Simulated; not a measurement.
# Ca started on a Ge site next to Ca started on a Ge site in chalcopyrite ZnGeP2, 64 atoms, charge 0

These are results of DFT, PBEsol, PAW, plane waves, not measurements.

Command:

```sh
dft run in.yaml --threads 8 --pin off --max-ram 118750MiB --runs-dir r --events-out ev --progress --plain --backend cuda --devices 0, --max-vram 170GiB
```

The input less its lattice and atoms (starting moments on atoms near the defect: 2 μB in all):

```yaml
crystal:
  symmetry: { detect: false }
kpoints:
  mp_grid: { grid: [1, 1, 1], shift: [0.25, 0.25, 0.25] }
hamiltonian:
  xc: pbesol
magnetization:
  spin_polarized: true
scf:
  occupations: { method: fermi_dirac, width: 0.01 }
relax:
  f_tol: 0.03
  max_steps: 80
  escape_saddle: false
  adjacent_minimum: "off"
output:
  forces: true
  eigenvalues: true
  populations: true
```

Start:

```xyz
64
Lattice="10.8483 -0.0001 0.0000 -0.0001 10.8483 0.0000 0.0000 0.0000 10.7085" Properties=species:S:1:pos:R:3 pbc="T T T"
Zn   10.8258   10.8167   10.6993
Zn   10.8234    5.4331   10.7006
Zn    5.4548   10.8230    0.0166
Zn    5.4211    5.4376   10.6915
Zn    0.0124    2.7337    2.6818
Zn   10.8427    8.1417    2.6536
Zn    5.4601    2.6953    2.6525
Zn    5.4001    8.1718    2.6897
Zn    2.7196   10.8419    7.9898
Zn    2.7338    5.4049    8.0402
Zn    8.1492   10.8306    8.0447
Zn    8.1075    5.4185    8.0602
Zn    2.7147    2.6986    5.3803
Zn    2.7343    8.1535    5.3663
Zn    8.1354    2.6835    5.3193
Zn    8.1636    8.1293    5.3436
Ge   10.8419   10.8398    5.3680
Ge    0.0250    5.3898    5.3831
Ge    5.3855   10.8324    5.3619
Ge    2.6961   10.8479    2.6638
Ge    8.1699    0.0155    2.6791
Ge    8.1117    5.3811    2.7020
Ge    2.7369    2.7248   10.6839
Ge    2.7001    8.1681    0.0015
Ge    8.1294    2.6779    0.0191
Ge    8.1439    8.1235    0.0114
Ge    0.0383    2.7047    8.0292
Ge   10.8469    8.1205    8.0224
Ge    5.3967    2.7123    8.0722
Ge    5.4161    8.1333    8.0125
Ca    5.4371    5.4359    5.3585
Ca    2.7344    5.4592    2.6603
P     1.3750    1.3689    1.3157
P     1.3801    6.7809    1.3292
P     6.7816    1.3131    1.2953
P     6.7966    6.7845    1.3529
P     1.3338    1.3292    6.7016
P     1.3528    6.7699    6.6961
P     6.8154    1.3806    6.6914
P     6.7599    6.7922    6.7279
P     4.0589    4.0734    1.3552
P     4.0427    9.4725    1.3432
P     9.5216    4.0725    1.3262
P     9.4508    9.4869    1.3292
P     4.0623    1.3234    4.0146
P     4.0700    6.7794    4.0186
P     9.4976    1.3500    4.0160
P     9.4902    6.7697    4.0217
P     1.3659    4.0972    4.0187
P     1.3907    9.4913    4.0195
P     6.7893    4.0903    4.0197
P     6.7436    9.4733    4.0145
P     1.3930    4.0003    9.3808
P     1.3781    9.5202    9.3518
P     6.7603    4.0427    9.3656
P     6.7860    9.4712    9.3445
P     4.0874    4.0405    6.6823
P     4.0816    9.4924    6.6650
P     9.5200    4.0673    6.6955
P     9.5243    9.4826    6.7008
P     4.0735    1.3539    9.3649
P     4.0702    6.8071    9.3674
P     9.4691    1.3790    9.3812
P     9.4941    6.7725    9.3755
```

Steps:

```json
{"step": "start", "energy less the first (eV)": "0.000", "largest force component (eV/Å)": "4.017"}
{"step": "1", "energy less the first (eV)": "-3.627", "largest force component (eV/Å)": "2.170"}
{"step": "2", "energy less the first (eV)": "-4.839", "largest force component (eV/Å)": "0.318"}
{"step": "3", "energy less the first (eV)": "-5.100", "largest force component (eV/Å)": "0.509"}
{"step": "4", "energy less the first (eV)": "-5.364", "largest force component (eV/Å)": "0.424"}
{"step": "5", "energy less the first (eV)": "-5.633", "largest force component (eV/Å)": "0.273"}
{"step": "6", "energy less the first (eV)": "-5.902", "largest force component (eV/Å)": "0.248"}
{"step": "7", "energy less the first (eV)": "-6.181", "largest force component (eV/Å)": "0.360"}
{"step": "8", "energy less the first (eV)": "-6.531", "largest force component (eV/Å)": "0.547"}
{"step": "9", "energy less the first (eV)": "-6.784", "largest force component (eV/Å)": "0.308"}
{"step": "10", "energy less the first (eV)": "-6.820", "largest force component (eV/Å)": "0.052"}
{"step": "11", "energy less the first (eV)": "-6.832", "largest force component (eV/Å)": "0.077"}
{"step": "12", "energy less the first (eV)": "-6.844", "largest force component (eV/Å)": "0.112"}
{"step": "13", "energy less the first (eV)": "-6.861", "largest force component (eV/Å)": "0.100"}
{"step": "14", "energy less the first (eV)": "-6.876", "largest force component (eV/Å)": "0.113"}
{"step": "15", "energy less the first (eV)": "-6.903", "largest force component (eV/Å)": "0.125"}
{"step": "16", "energy less the first (eV)": "-6.934", "largest force component (eV/Å)": "0.108"}
{"step": "17", "energy less the first (eV)": "-6.994", "largest force component (eV/Å)": "0.286"}
{"step": "18", "energy less the first (eV)": "-7.076", "largest force component (eV/Å)": "0.353"}
{"step": "19", "energy less the first (eV)": "-7.102", "largest force component (eV/Å)": "0.197"}
{"step": "20", "energy less the first (eV)": "-7.137", "largest force component (eV/Å)": "0.051"}
{"step": "21", "energy less the first (eV)": "-7.139", "largest force component (eV/Å)": "0.093"}
{"step": "22", "energy less the first (eV)": "-7.141", "largest force component (eV/Å)": "0.012"}
```

A structure on the way, about -4.84 eV from the start:

```xyz
64
Lattice="10.8483 -0.0001 0.0000 -0.0001 10.8483 0.0000 0.0000 0.0000 10.7085" Properties=species:S:1:pos:R:3 pbc="T T T"
Zn   10.8438    0.0056    0.0039
Zn   10.8351    5.4216   10.6449
Zn    5.4401   10.8288    0.0306
Zn    5.4491    5.4477   10.6662
Zn   10.8467    2.7005    2.6853
Zn   10.8235    8.1551    2.6884
Zn    5.4731    2.6387    2.6379
Zn    5.4723    8.2297    2.6413
Zn    2.7248    0.0000    8.0041
Zn    2.6975    5.4244    8.0779
Zn    8.1405   10.8363    8.0380
Zn    8.1119    5.4188    8.0643
Zn    2.7000    2.6330    5.4166
Zn    2.6958    8.2205    5.4066
Zn    8.1644    2.6770    5.3530
Zn    8.1584    8.1472    5.3489
Ge    0.0059   10.8458    5.3524
Ge   10.8152    5.3942    5.4120
Ge    5.4468    0.0014    5.3623
Ge    2.7171    0.0130    2.6856
Ge    8.1613    0.0148    2.6920
Ge    8.1920    5.3895    2.6380
Ge    2.7768    2.6629   10.6800
Ge    2.6865    8.2004   10.6456
Ge    8.1562    2.7308    0.0080
Ge    8.1468    8.1359    0.0126
Ge    0.0021    2.7333    8.0390
Ge    0.0129    8.1448    8.0207
Ge    5.3984    2.6487    8.0909
Ge    5.4737    8.1860    8.0610
Ca    5.3728    5.3732    5.3099
Ca    2.6454    5.3717    2.6101
P     1.3694    1.3542    1.3335
P     1.1761    6.9823    1.1098
P     6.8288    1.3055    1.3091
P     6.8012    6.7707    1.3383
P     1.3175    1.3134    6.7285
P     1.3511    6.7729    6.7020
P     6.7805    1.3525    6.7042
P     6.8934    6.9346    6.8365
P     4.2620    3.8756    1.1570
P     4.0374    9.5102    1.3201
P     9.5504    4.0615    1.2918
P     9.4878    9.5035    1.3452
P     4.0778    1.3406    4.0239
P     4.0348    7.1468    3.9706
P     9.5146    1.3352    4.0213
P     9.4987    6.7476    4.0220
P     1.1935    3.8858    4.2425
P     1.3444    9.5052    4.0169
P     6.9693    3.8930    3.8268
P     6.8134    9.5230    4.0031
P     1.3642    4.0231    9.3979
P     1.3368    9.5491    9.3157
P     6.7838    4.0296    9.3652
P     6.7949    9.5200    9.4257
P     3.9136    3.8591    6.9052
P     4.0986    9.5214    6.7230
P     9.4399    4.0544    6.7448
P     9.5011    9.4936    6.6809
P     4.0694    1.2421    9.3829
P     4.0705    6.8239    9.3583
P     9.4888    1.3563    9.3673
P     9.4748    6.7978    9.3433
```

End:

```xyz
64
Lattice="10.8483 -0.0001 0.0000 -0.0001 10.8483 0.0000 0.0000 0.0000 10.7085" Properties=species:S:1:pos:R:3 pbc="T T T"
Zn    0.0533    0.1159    0.0749
Zn    0.2543    5.4316    0.2370
Zn    5.5241    0.0662   10.6861
Zn    5.3633    5.9203    0.0832
Zn   10.8011    2.7143    2.8097
Zn    0.0110    8.1052    2.7624
Zn    5.7267    2.6780    2.6789
Zn    5.2267    8.1615    2.5830
Zn    2.6737   10.6252    7.8673
Zn    2.7494    5.3753    8.0101
Zn    8.1652   10.8387    8.0252
Zn    8.1341    5.4882    8.3476
Zn    2.6252    2.7489    5.4832
Zn    2.5478    8.0665    5.0922
Zn    8.0167    2.8071    5.3121
Zn    8.0331    8.0664    5.4770
Ge   10.7979    0.0475    5.4137
Ge   10.6638    5.4300    5.5313
Ge    5.3966    0.0331    5.3110
Ge    2.7494    0.1085    2.6712
Ge    8.1780   10.7060    2.7745
Ge    8.1585    5.3848    2.7227
Ge    2.9142    2.5815   10.4140
Ge    2.7109    8.2886   10.7039
Ge    8.2361    2.6571    0.1040
Ge    8.2536    8.2024    0.0432
Ge    0.0034    2.7286    8.0807
Ge    0.0133    8.1252    8.0621
Ge    5.3189    2.6081    7.9224
Ge    5.5438    8.1965    8.0278
Ca    4.9492    6.1071    5.1231
Ca    2.9405    4.1476    2.4375
P     1.4995    1.5430    1.3371
P     1.6906    6.9415    1.6134
P     6.9320    1.2297    1.3937
P     6.9137    6.9018    1.4283
P     1.3285    1.3168    6.7524
P     1.3436    6.7586    6.6920
P     6.7843    1.3284    6.6610
P     6.8264    6.7016    6.9247
P     4.8903    3.7031    0.5597
P     4.0757    9.6659    1.2622
P     9.5568    4.0874    1.3872
P     9.6101    9.5080    1.4057
P     4.0636    1.5083    3.9807
P     3.2990    6.7977    3.1343
P     9.4105    1.3394    4.0743
P     9.4408    6.7905    4.0800
P     1.1155    4.0669    4.2882
P     1.2948    9.6559    3.9849
P     6.6909    4.2596    4.0483
P     6.6640    9.3956    4.0336
P     1.4226    4.0618    9.4084
P     1.3001    9.5409    9.3854
P     6.5124    3.8120    9.6310
P     6.8499    9.5195    9.4219
P     4.1177    4.0609    6.6800
P     4.0827    9.3285    6.4978
P     9.3154    4.0375    6.8936
P     9.4863    9.4455    6.6920
P     4.1029    1.0826    9.1549
P     3.9907    6.9467    9.2941
P     9.5101    1.3531    9.3855
P     9.6738    6.7658    9.5735
```

Self-consistency was reached.

Time: 31 s of wall time on one NVIDIA GB200 with 8 processor threads, on a host shared with other runs; peak host memory 2.4 GiB.

Task: How much energy did the relaxation gain, and which atom moved most?

Result: 7.14 eV in 22 steps, from a start with small random displacements; atom 32 (Ca) moved 1.35 Å, the median atom 0.18 Å (drift of the whole cell removed).

The moment started at 2 μB and ended at 0.0 μB; no other spin state is shown. The program warned that the state may not be the lowest. The one k point has no symmetry partners, which can distort the end along one axis.
